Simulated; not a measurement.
## Zr3Sn, a known structure type with other elements, at an estimated volume

```yaml
crystal:
  lattice:
    - [5.60217, 0.13514, -0.04949]
    - [0.13514, 5.77511, -0.12999]
    - [-0.04949, -0.12999, 5.50909]
  atoms:
    - { symbol: Sn, position: [0.00184, 0.00385, 0.99606] }
    - { symbol: Sn, position: [0.49496, 0.48357, 0.51897] }
    - { symbol: Zr, position: [0.25021, 0.99796, 0.50738] }
    - { symbol: Zr, position: [0.48760, 0.73818, 0.98008] }
    - { symbol: Zr, position: [0.73984, 0.00763, 0.50264] }
    - { symbol: Zr, position: [0.50061, 0.25688, 0.00438] }
    - { symbol: Zr, position: [0.01187, 0.50443, 0.74640] }
    - { symbol: Zr, position: [0.97364, 0.48190, 0.23748] }
```

The numbers come from plane-wave PAW DFT: r2SCAN, no spin polarisation, 500 eV, 3×3×3 (shifted by 0.5, 0, 0 steps) k points, fermi-dirac occupations (width 0.1 eV). Nothing was relaxed.

Forces: The largest is on Zr4: 1.52 eV/Å, components (0.51, 1.03, 1.00). It makes 129° with the line to a nearest neighbour, Zr6 at 2.79 Å.
Charges: Bader charges in e: Zr +0.51 to +0.62, Sn -1.68. In the mean Zr gives up most and Sn takes most.
Stress: The pressure is 1.9 GPa (compression positive), so with the atoms held at these fractions the cell would first expand; the forces are large, so a full relaxation may end otherwise. The principal stresses -2.8, 1.9, 6.8 GPa differ, so its shape would change too.
Formation energy: -0.34 eV an atom against the elements' usual phases (free molecules for gases, crystals otherwise, with no correction for O₂ or N₂), so it is bound against them; other compounds may still compete. Relaxing would lower it.
Contacts: Zr–Zr at 2.73 Å: least valence density 0.35 e/Å³ and ELF 0.24 there. Sn–Zr at 2.88 Å: least valence density 0.26 e/Å³ and ELF 0.22 there. Both are smooth PAW fields, read partly inside the augmentation spheres.
Electronic structure: It is a metal, with about 11 states/eV a cell as the mean within 0.25 eV of the Fermi level, mostly Zr d (85 %).

Origin: a known structure type with other elements, at an estimated volume, so it need not be a known compound. Caveats: many states at the Fermi level without spin polarisation, so a magnetic state may lie lower; the k mesh is coarse if the cell is a metal; atoms or cell far from equilibrium.

Cost: the run behind this (8 atoms in its input) needed 3.1 min of wall time on one thread (processor not recorded). The program was a development build.
